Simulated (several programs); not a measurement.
# Many methods on one cell: PAs (puckered monolayer)

A free-standing puckered monolayer of PAs, relaxed with r2SCAN in the unnamed code, was computed with several methods. In-plane lattice: a = 4.702 Å, b = 3.472 Å, γ = 90.0°; thickness between the outer nuclei 2.34 Å. P is surrounded by 1 P at 2.22 Å and 2 As at 2.35 Å; As is surrounded by 2 P at 2.35 Å and 1 As at 2.50 Å. The cell comes from a prototype generator: it can be a known phase or a hypothetical one. Spin polarisation is off.

```
P As
1.0
     4.70226    0.00000    0.00000
     0.00000    3.47161    0.00000
     0.00000    0.00000   28.04329
P As
2 2
Cartesian
  0.3282 0.0000 10.5578
  4.3741 0.0000 8.4422
  1.9044 1.7358 10.6691
  2.7978 1.7358 8.3309
```
The sheet repeats along a and b alone.

Gaps and times are for a single point on this cell. Times are rough, from shared hosts (AMD EPYC 7R13 Processor; Arm Neoverse V1; NVIDIA H100 80GB HBM3), and each method has its own mesh and cell size. PM6 (MOPAC), PM7 (MOPAC), GFN1-xTB (tblite), GFN2-xTB (tblite) treat a cluster of cells at its zone centre, which samples few k points: where these miss a band edge, the gap comes out too large for that reason alone. Gaps from k meshes are read at a limited set of points (mesh, symmetry points, PBE's band edges), so each method's own least gap may be somewhat smaller. xTB and the PM methods were fitted mostly to molecules, and can miss a solid's gap by electronvolts. Minimal bases can be far off for gaps. Times of the plane-wave ladder aren't listed, since it ran on unlike processors and cards. GLLB-SC's gap includes the derivative discontinuity. d marks a direct gap, i an indirect one (no mark: not told apart).

| method | kind | gap (eV) | atoms computed | processor time |
| --- | --- | --- | --- | --- |
| GFN1-xTB (tblite) | tight binding | 1.89 | cluster | – |
| GFN2-xTB (tblite) | tight binding | 1.81 | cluster | – |
| PM6 (MOPAC) | semi-empirical | 6.09 | cluster | – |
| PM7 (MOPAC) | semi-empirical | 1.85 | cluster | – |
| light PBE (260 eV and a coarse mesh) | light plane-wave | 0.96 d | 4 | 3.8 s |
| PBE/single zeta (GPAW) | small basis | 1.09 d | 4 | – |
| PBE+SOC | semilocal | 0.95 d | 4 | – |
| LDA | semilocal | 0.88 d | 4 | – |
| PBE | semilocal | 0.96 d | 4 | – |
| r2SCAN | semilocal | 1.15 d | 4 | – |
| PBE0 | hybrid | 2.28 d | 4 | – |
| GLLB-SC (GPAW) | model potential | 1.82 | 4 | – |
| HSE06 | hybrid | 1.60 d | 4 | – |
| HSE06+SOC | hybrid | 1.59 d | 4 | – |
| r2SCAN0 | hybrid | 2.38 d | 4 | – |
| Hartree-Fock | exact exchange | 6.73 d | 4 | – |

Against HSE06 (1.60 eV) and with closed or daggered gaps left aside, the nearest gap at the points sampled is that of HSE06+SOC (-0.01 eV) and the farthest that of Hartree-Fock (+5.13 eV). HSE06 is only a yardstick of convenience, and nearness to it can be luck.

Only the rows marked +SOC include spin-orbit coupling.
